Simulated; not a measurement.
An input:

```yaml
crystal:
  lattice:
    - [-3.2704993043, 3.3097487626, 1.7436634075]
    - [3.3097487626, -3.2704993043, 1.7436634075]
    - [3.2463035379, 3.2463035379, -1.6717779527]
  atoms:
    - { symbol: Bi, position: [0.9996455098, 0.0003544902, 1.0] }
    - { symbol: Bi, position: [0.7503544902, 0.2496455098, 0.5] }
hamiltonian:
  xc: r2scan
  pseudopotentials:
    kind: paw
    paw:
      Bi: "pseudopotentials/Bi.paw"
basis:
  ecutwfc: 500
  fft_grid_basis: typed
kpoints:
  mp_grid: { grid: [12, 12, 8], shift: [0, 0, 0] }
magnetization:
  spin_polarized: false
scf:
  occupations: { method: fermi_dirac, width: 0.1 }
  lower_state_search: "off"
output:
  stress: true
```

Terminal output

```
Engine: dft, x86_64-unknown-linux-gnu
Pseudopotentials: kind: paw
Pseudopotential: Bi, paw, valence charge 15, recommended cutoff 500 eV (meta_gga) 
Functional definition: r2SCAN
  parameter k0 = 0.174
  parameter k1 = 0.065
  parameter a1 = 4.9479
  exchange = r2scan_x(k0 = k0, k1 = k1, a1 = a1)
  correlation = r2scan_c
Crystal: 2 atoms, lattice volume = 74.926 Å³
Basis set: ecut = 500 eV, 1891 PW (Γ), exchange–correlation on 160×160×144 points (64 copies of the dense FFT grid, shifted against one another)
Bands: 19, of which v1, the nominal top of the filled ones, is band 15 counted from 1 (14 counted from 0)
Symmetry: 4 space group operations
Space group: C2/c (ITA 15), of the structure as read, at distance tolerance 4.2e-5 Å
k-points: 320 of 1152
Non-local potential: Bi, projectors of the file, l = 0: 2, l = 1: 2, l = 2: 2, l = 3: 2
PAW form: soft (Blöchl's): semilocal exchange-correlation on the pseudo side does not see the compensation charge
PAW frozen core: Bi, regenerated for the run's functional (the file was generated under x = pbe(κ = 0.804, μ = 0.2195149727645171), c = pbe(β = 0.06672455060314922))
PAW one-centre angular grid: Bi, 590 points (default); XC on 160 Gauss nodes
Initial density: superposition of atomic densities (neutral atoms: chi_scale 0, normalization atom), corrected by the library's trained network
Initial wavefunctions: pseudopotential atomic-orbital guess
Functional: x = r2scan, c = r2scan; τ floored in thin density (d = 2e-4 eV/Å³)
SCF iter   1: F=-24821.818970 eV  HF=-24821.815811 eV  |F-HF|=3.16e-3  |Δ(HF+E_count)|=         —  Δρ=2.90e-3  dr2=5.18e-3  dr2_τ=6.22e-4  ethr=1.77e-3  ⟨swp⟩=6.3  Hψ=30704  notcnv=0
SCF iter   2: F=-24821.821298 eV  HF=-24821.821041 eV  |F-HF|=2.57e-4  |Δ(HF+E_count)|=   5.23e-3  Δρ=1.64e-3  dr2=1.87e-3  dr2_τ=7.23e-5  ethr=1.73e-5  ⟨swp⟩=2.5  Hψ=14057  notcnv=0
SCF iter   3: F=-24821.821742 eV  HF=-24821.821710 eV  |F-HF|=3.17e-5  |Δ(HF+E_count)|=   6.69e-4  Δρ=3.86e-4  dr2=1.90e-4  dr2_τ=2.45e-6  ethr=6.23e-6  ⟨swp⟩=2.4  Hψ=10505  notcnv=0
SCF iter   4: F=-24821.821762 eV  HF=-24821.821757 eV  |F-HF|=4.61e-6  |Δ(HF+E_count)|=   4.72e-5  Δρ=1.16e-4  dr2=1.31e-5  dr2_τ=2.37e-7  ethr=6.33e-7  ⟨swp⟩=2.1  Hψ=9308  notcnv=0
SCF iter   5: F=-24821.821768 eV  HF=-24821.821768 eV  |F-HF|=1.32e-7  |Δ(HF+E_count)|=   1.04e-5  Δρ=1.79e-5  dr2=3.13e-7  dr2_τ=1.11e-8  ethr=4.36e-8  ⟨swp⟩=2.0  Hψ=7709  notcnv=0
SCF iter   6: F=-24821.821768 eV  HF=-24821.821768 eV  |F-HF|=6.07e-9  |Δ(HF+E_count)|=   2.21e-7  Δρ=3.99e-6  dr2=1.59e-8  dr2_τ=2.45e-10  ethr=3.33e-10  ⟨swp⟩=5.0  Hψ=23810  notcnv=0
SCF 1 converged in 6 iterations: F = -24821.821768 eV  dr2 = 1.59e-8
SCF converged after 6 iterations
Free energy (F): -24821.821768 eV
Harris-Foulkes:  -24821.821768 eV  (|F-HF|=6.07e-9)
Internal energy: -24821.780127 eV  (E = F + TS)
E sigma→0 (E₀):  -24821.800948 eV
Entropy (-TS):   -0.041641 eV (-20.820 meV/atom)
Fermi energy:    8.770047 eV
--- Per-component energies (eV) ---
  E_band       = -263.115439
  E_kinetic    = 598.813221
  E_local      = -3136.719768  (includes V_loc(G=0)·N_el)
  E_nonlocal   = 1122.069449
  E_hartree    = 1016.511029
  E_xc         = -279.342753
  E_vxc        = -309.970450  (∫ρ·V_xc dr)
  E_paw        = -21377.626405  (= ΣΔE_a)
  E_vpaw       = -592.118460  (= ΣTr[D̂ρ^β])
  E_aug_tail   = -0.000540  (compensation charges beyond the density's cutoff)
  E_vtau       = 21.791558  (kinetic-family band-sum trace: ∫τ·v_τ [+ j·A + Jᵃ·Aᵃ] dr)
  E_ewald      = -2767.235454
  E_core_change = 1.751094  (= ΣΔE_core)
  E_smearing   = -0.041641  (= −TS)
  E_closure    = -0.000000  (closes the sum)
  Σ components = -24821.821768   (vs F -24821.821768, Δ=0.00e0)
--- Stress (GPa, compression-positive) ---
       -4.472968       0.154538      -0.117533
        0.154538      -4.472968      -0.117533
       -0.117533      -0.117533      -4.478998
  P = ⅓ Tr σ = -4.4750 GPa (-44.750 kbar)
```

Command:

```sh
dft run input.yaml --threads 1 --pin off --max-ram 3584MiB --backend cpu --events-out ev --progress --plain --runs-dir out
```

On 1 thread of Intel(R) Xeon(R) Platinum 8259CL CPU @ 2.50GHz (Skylake/Cascade Lake) (shared host) this took about 77 s of wall time and 76 s of CPU time.
